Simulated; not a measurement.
# ZnCdS2: rattling a relaxed structure

The cell was found from a structure generator's guess, not taken from experiment.

All numbers below come from an electronic-structure code, DFT PBE, scalar-relativistic, plane waves, PAW. Settings: cutoff 420 eV, Γ-centred mesh 8×8×6 on the computed 4-atom cell, Gaussian smearing of 0.02 eV; no spin polarisation.

The cell below (4 atoms, space group P-4m2 (No. 115)) is relaxed within its symmetry.

```xyz
4
Lattice="3.9964 0.0000 0.0000 0.0000 3.9964 0.0000 0.0000 0.0000 5.7438" Properties=species:S:1:pos:R:3 pbc="T T T"
Zn    0.0000    0.0000    0.0000
Cd    1.9982    1.9982    2.8719
S     0.0000    1.9982    1.2917
S     1.9982    0.0000    4.4521
```

For the test a repeat of it with 8 atoms (edges 4.00, 5.74, 7.99 Å) was strained at random (σ = 1.5 % a component), the atoms were moved at random (σ = 0.15 Å), and all was relaxed again on a coarse 4×2×2 mesh (in the run’s order of axes) with 0.10 eV smearing, with no symmetry imposed.

Question: Does it come back?

Answer: It returns, within 1 meV/atom of the unmoved cell on that mesh and with the same symmetry when read at 0.1 Å (P1 at 0.01 Å, so small strains and shifts remain). No instability shows in this cell; modes of other wave vectors, which need another repeat, aren't tested.

Wall times, where recorded: PBE single point (8 atoms), 4.7 s; PBE cell relaxation (2 runs, 4 to 8 atoms), 32 to 34 s each. They ran on one thread of Intel Xeon Platinum 8488C (Sapphire Rapids). Each time covers all that its run computed. The hosts were shared, so the times are rough. The program was a development build.
